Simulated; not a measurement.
**Structure search: one Tb2Se3 candidate**

The calculation used DFT PBE, scalar-relativistic, plane waves, PAW, and for the lanthanide a 4f-in-core norm-conserving potential. Cutoff 690 eV, Gaussian smearing, Γ-centred meshes. Cell and atoms relax first on a coarse mesh and then on a finer one. In between, the cell is made exact in the group found at 0.06 Å. In metals the finer mesh still leaves noise of several meV/atom or more. The steps can't lower the symmetry of their start. No spin polarisation.

The guess for Tb2Se3 was made by a generator: random cell by space group and Wyckoff sites (P3m1, No. 156). Lengths were set from tabulated atomic sizes, so they are only a guess.

```
Tb Se
1.0
     5.79799    0.00000    0.00000
    -2.89900    5.02121    0.00000
     0.00000    0.00000    5.39487
Tb Se
2 3
Direct
  0.33333 0.66667 0.97190
  0.00000 0.00000 0.68012
  0.87856 0.12144 0.10969
  0.87856 0.75713 0.10969
  0.24287 0.12144 0.10969
```

Formation energies are uncorrected and refer to the elements' standard structures at the same level.

Q: Describe the relaxed structure.

A: The symmetry goes from P3m1 (No. 156) to P-6m2 (No. 187). The volume per atom shrinks by 8.0 %, from 31.4 to 28.9 Å³. The shortest distance goes from 2.11 Å (Se–Se) to 2.83 Å (Tb–Se). The energy falls by about 2.0 eV/atom (the start's value is from the coarse mesh). The end is written in a standard setting, so origin, axes and order of atoms can differ from the start's. Conventional cell: a = 6.364 Å, c = 4.121 Å. Around Tb on its first site lie 6 Se at 3.18 Å; Tb on its second site has 6 Se at 2.83 Å; Se is surrounded by 2 Tb at 2.83 Å, 2 Se at 3.01 Å, 2 Tb at 3.18 Å and 2 Se at 3.36 Å.

```xyz
5
Lattice="6.3643 0.0000 0.0000 -3.1822 5.5116 0.0000 0.0000 0.0000 4.1209" Properties=species:S:1:pos:R:3 pbc="T T T"
Tb    0.0000    3.6744    0.0000
Tb    0.0000    0.0000    2.0605
Se    4.6854    0.9693    0.0000
Se    3.1822    3.5730    0.0000
Se    1.6789    0.9693    0.0000
```

Q: How does it come out in energy, and is it a metal?

A: The formation energy is −1.04 eV/atom. The gap on the 6×6×10 mesh of the 5-atom cell is 0 eV (a metal).

The last run used Gaussian smearing of 0.10 eV. The reference form of Se is held partly by dispersion forces, which this level lacks. A structure relaxed within its symmetry needn't be a true minimum. In all, the 3 runs took 16 min on 1 thread of Intel(R) Xeon(R) Processor @ 2.50GHz (Skylake/Cascade Lake) (shared host). Another cell of Tb2Se3 relaxed alike, in P-3m1, lies 0.73 eV/atom lower, so this cell isn't the stable form at this level.

The lanthanide is trivalent by construction, without f bands, f moments or other valences. The reference runs of the other elements, and any phases without the lanthanide, used 420 eV, which shifts energies against them by under 10 meV/atom. The lanthanide's reference is the lowest of its hcp, dhcp and fcc cells.
